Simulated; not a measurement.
Calculated Hg-201 nuclear quadrupole resonance for HgTe under strain

Cell: a COD entry, relaxed with PBE at fixed cell and then changed (z compressed by 3 %, ions relaxed).

```
CELL_PARAMETERS angstrom
0.00000 3.22350 3.12679
3.22350 0.00000 3.12679
3.22350 3.22350 0.00000
ATOMIC_POSITIONS crystal
Hg 0.00000 0.00000 0.00000
Te 0.25000 0.25000 0.25000
```

Atoms are numbered from 1 in the order listed; like atoms form one site, named after its first atom.

Level of theory: DFT, PBE, plane waves and PAW, scalar-relativistic, 420 eV cutoff, Γ-centred 13×13×13 k-points, Fermi–Dirac smearing 0.05 eV.

Hg-201: I = 3/2, Q = 387.0 mb (year-2017 value). Static lattice, zero field.

(1) Predict the zero-field Hg-201 lines of each site.

Results:

(1) For I = 3/2 there is one line, ν = (|C_Q|/2)(1 + η²/3)^½.

```
site  atoms  V_zz (10²¹ V/m²)  C_Q (MHz)     η  line frequencies (MHz)
  Hg      1              1.74       16.3  0.00                    8.16
```

An axis of threefold or higher order runs through Hg, so V_zz lies along it and η is zero.

Spin–orbit coupling is left out, which by the program's warning shifts gradients at and beside heavy atoms such as Hg by some per cent, and by up to a factor of two. With a gap of 0.10 eV under a smearing of 0.05 eV the band edges are partly filled, so small gradients can hang on the smearing and the k-mesh. At this changed cell the PBE pressure is 6 GPa.

The relaxation (1 step) took 21 s of wall time (21 s of CPU time) and 0.67 GiB at its peak, on 1 thread of AMD EPYC 9R14 (Zen 4) (x86_64; 16 cores open to the job, memory cap 3.0 GiB, no GPU), a shared host with a load of 0.4 a core.
